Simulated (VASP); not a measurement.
SiC, 4 atoms in the cell. The cell holds a slab with vacuum, 4 atoms: a = 3.091 Å, b = 3.091 Å, c = 17.500 Å, α = 90.00°, β = 90.00°, γ = 120.00°. The cell was built by a generator and needn't be a form met in nature. The cell isn't the ideal one: upper layer slid by (0/6, 0/6) of the cell.

- Program: VASP 6.6.1
- Task: single point
- Functional: PBE
- Dispersion: D3(BJ)
- Potentials or basis: VASP PAW PBE potentials, release 64 (C, Si)
- Cutoff: 520 eV
- k mesh: 9 × 9 × 1
- Occupations: gaussian, width 0.05 eV
- Spin: no spin polarisation
- Dipole correction: yes
- Further INCAR settings: ALGO = Normal; EDIFF = 1e-07; NBANDS = 16

Potentials or basis: VASP PAW PBE potentials, release 64 (C, Si).

Launch:

```console
$ cat potpaw_PBE.64/C/POTCAR potpaw_PBE.64/Si/POTCAR > POTCAR
$ mpirun -np 1 vasp_std > vasp.out
```

Hardware: 1 thread of Intel(R) Xeon(R) Platinum 8488C (Sapphire Rapids) (shared host).

**Question.** Estimate the wall time of this run.

**Answer.** Run time: 32 s on 1 thread of Intel(R) Xeon(R) Platinum 8488C (Sapphire Rapids) (shared host), peak memory 0.27 GiB. Counts: scf iterations 23, k points 12.
